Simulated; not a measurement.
La8Pt15: frames of a relaxation, V_Pt, charge +0, atoms relaxed at the host's cell

All numbers are calculated (PBEsol, no spin polarisation, no spin-orbit coupling; PAW set soft_2, 420 eV, k-mesh 3×3×3), not measured.

Positions in Å and forces in eV/Å; free energies count from the last frame.

```
23
Lattice="7.747 0.000 0.000 0.000 -7.747 0.000 0.000 0.000 -7.747" Properties=species:S:1:pos:R:3:forces:R:3 pbc="T T T" step=1 dE=0.200eV
La    5.811   -5.811   -5.811    0.138    0.027   -0.026
La    1.946   -2.030   -5.724   -0.265    0.246   -0.244
La    1.972   -5.832   -1.929   -0.147    0.000   -0.264
La    5.822   -2.021   -1.949   -0.035    0.198   -0.012
La    3.874    0.000    0.000    0.073   -0.111    0.175
La    0.073   -3.885   -0.095   -0.003    0.208    0.237
La    0.001   -0.068   -3.836    0.097    0.167    0.046
La    3.832   -3.877   -3.886    0.142   -0.052    0.265
Pt    4.842   -6.779   -2.905    0.170    0.083   -0.035
Pt    4.842   -2.905   -6.779   -0.093   -0.013   -0.121
Pt    0.968   -6.779   -6.779   -0.030    0.109    0.276
Pt    0.972   -0.929   -0.949    0.422   -0.607   -0.400
Pt    4.842   -4.842   -0.968   -0.053   -0.015    0.038
Pt    4.842   -0.968   -4.842   -0.097    0.072    0.070
Pt    0.992   -4.855   -4.796   -0.587    0.324    0.185
Pt    2.922   -2.912   -0.967   -0.448    0.343   -0.222
Pt    6.779   -6.779   -0.968    0.013    0.026   -0.098
Pt    6.735   -2.892   -4.887    0.779   -0.724    0.678
Pt    2.905   -6.779   -4.842   -0.067   -0.240    0.167
Pt    2.928   -1.009   -2.887   -0.321   -0.023    0.017
Pt    6.795   -4.771   -2.839    0.316   -0.050   -0.688
Pt    6.779   -0.968   -6.779    0.108    0.014   -0.106
Pt    2.905   -4.842   -6.779   -0.111    0.017    0.061
```

```
23
Lattice="7.747 0.000 0.000 0.000 -7.747 0.000 0.000 0.000 -7.747" Properties=species:S:1:pos:R:3:forces:R:3 pbc="T T T" step=3 dE=0.006eV
La    5.818   -5.818   -5.822    0.003   -0.011   -0.001
La    1.915   -1.985   -5.769   -0.038    0.041   -0.036
La    1.939   -5.815   -1.945   -0.027   -0.004   -0.040
La    5.822   -1.970   -1.957   -0.012    0.029    0.006
La    3.884   -0.004    0.030    0.029   -0.006    0.013
La    0.037   -3.857   -0.054    0.008    0.027    0.054
La    0.019   -0.033   -3.840    0.019    0.016   -0.007
La    3.850   -3.870   -3.854    0.024   -0.002    0.031
Pt    4.847   -6.784   -2.903    0.022    0.014   -0.002
Pt    4.848   -2.920   -6.766   -0.014    0.001   -0.035
Pt    0.966   -6.785   -6.770    0.000    0.014    0.029
Pt    0.986   -0.981   -0.981    0.050   -0.082   -0.056
Pt    4.846   -4.837   -0.976   -0.014   -0.006    0.008
Pt    4.853   -0.981   -4.831   -0.028   -0.007    0.027
Pt    0.972   -4.834   -4.807   -0.087    0.044    0.011
Pt    2.897   -2.903   -0.980   -0.045    0.032   -0.025
Pt    6.792   -6.790   -0.974    0.004    0.006   -0.023
Pt    6.796   -2.916   -4.821    0.101   -0.102    0.080
Pt    2.896   -6.789   -4.827    0.001   -0.027    0.025
Pt    2.895   -1.009   -2.903   -0.039    0.024    0.027
Pt    6.810   -4.818   -2.890    0.031   -0.009   -0.096
Pt    6.797   -0.995   -6.780    0.031   -0.006   -0.007
Pt    2.894   -4.839   -6.777   -0.021    0.014    0.017
```

```
23
Lattice="7.747 0.000 0.000 0.000 -7.747 0.000 0.000 0.000 -7.747" Properties=species:S:1:pos:R:3:forces:R:3 pbc="T T T" step=4 dE=0.000eV
La    5.809   -5.828   -5.818   -0.004   -0.002    0.001
La    1.920   -1.970   -5.783    0.001    0.003   -0.003
La    1.922   -5.804   -1.953   -0.001    0.002    0.001
La    5.833   -1.967   -1.953    0.000    0.000    0.001
La    3.890    0.002    0.020    0.002    0.002    0.000
La    0.030   -3.859   -0.024   -0.002   -0.001    0.004
La    0.026   -0.034   -3.847    0.001    0.003    0.001
La    3.855   -3.863   -3.847    0.003    0.001    0.000
Pt    4.849   -6.787   -2.902   -0.001   -0.001    0.000
Pt    4.848   -2.916   -6.772    0.000    0.002   -0.001
Pt    0.972   -6.787   -6.773    0.000   -0.002    0.001
Pt    0.982   -0.998   -0.984    0.003   -0.003   -0.002
Pt    4.847   -4.838   -0.977   -0.001   -0.001    0.001
Pt    4.848   -0.991   -4.823    0.000   -0.001   -0.002
Pt    0.967   -4.830   -4.815   -0.001    0.001    0.000
Pt    2.891   -2.907   -0.985   -0.002    0.002    0.003
Pt    6.798   -6.790   -0.977    0.000    0.000    0.001
Pt    6.805   -2.921   -4.814    0.004   -0.004    0.001
Pt    2.896   -6.788   -4.824    0.001    0.000    0.000
Pt    2.890   -0.998   -2.894   -0.002   -0.003    0.000
Pt    6.807   -4.830   -2.904   -0.001    0.002   -0.005
Pt    6.800   -0.994   -6.774   -0.001    0.002    0.000
Pt    2.895   -4.836   -6.774    0.001   -0.003   -0.002
```

Wall time of the runs: PBEsol single point (24 atoms), 5.7 s; PBEsol cell relaxation (6 atoms), 13 s; PBEsol relaxation (23 atoms), 3.7 min. They ran on 8 threads of Arm Neoverse V1. Launch command: `dft run input.yaml --threads 8 --pin off --max-ram 14336MiB --backend cpu --events-out ev --progress --plain --runs-dir out`. This isn't a like-for-like benchmark. The machines were shared, and the program was a development build.
